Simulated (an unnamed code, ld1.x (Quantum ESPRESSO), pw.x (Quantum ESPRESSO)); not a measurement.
Equation-of-state test of one RRKJ potential (antimony)

antimony (Sb), norm-conserving RRKJ (Kleinman–Bylander form), made with ld1.x (Quantum ESPRESSO) 7.5 (PBE, scalar-relativistic). Core [Kr] 4d10, reference 5s2 5p3. Waves: 5p (bound): rc 2.50 bohr; 5d channel at -0.1 Ry: rc 2.55 bohr; 5s (bound): rc 1.55 bohr. Local part: the s channel. Core correction: none. rho0 = 0.001.

Crystal test: diamond Sb in pw.x 7.5, no spin, 8³ k-points, Fermi–Dirac smearing 0.01 Ry, cutoffs 110/440 Ry. The reference is all-electron LAPW (unnamed code) with the same functional, mesh and smearing; V0 and B0 come from Birch–Murnaghan fits to the pressures at five volumes. Errors are pseudo minus all-electron; Δ is the rms difference of the E(V) curves that follow from these fits, minima aligned, over ±6 % about the mean V0. Mesh and smearing are coarse, so the numbers serve the comparison and aren't converged zero-temperature values; the lattice is a test structure that the element need not adopt.

```csv
V (Å³/atom),P all-electron (GPa),P pseudo (GPa)
40.654,1.77,1.94
41.724,0.82,0.97
42.794,-0.01,0.12
43.864,-0.74,-0.63
44.934,-1.39,-1.29
```

All-electron: a0 = 6.995 Å (V0 = 42.78 Å³/atom), B0 = 31.2 GPa.

Pseudopotential: mean pressure error (GPa): +0.13; a0 (Å): 7.004; a0 error (%): +0.13; B0 error (%): +0.8; Δ (meV/atom): 1.2.

Question: At the middle volume, how do free energy and pressure move when the wave cutoff is lowered (ecutrho kept at four times it)?

Answer:

```
cutoff (Ry)  shift of F (meV/atom)  shift of P (GPa)
         50                  +80.0             -0.86
         66                  +17.5             -0.09
         88                   +9.8             -0.15
```

The run at the middle volume (29 k-points, 8 iterations) took about 49 s on one core of a shared host (Neoverse-V1, 32 threads, 247 GiB, load 19).
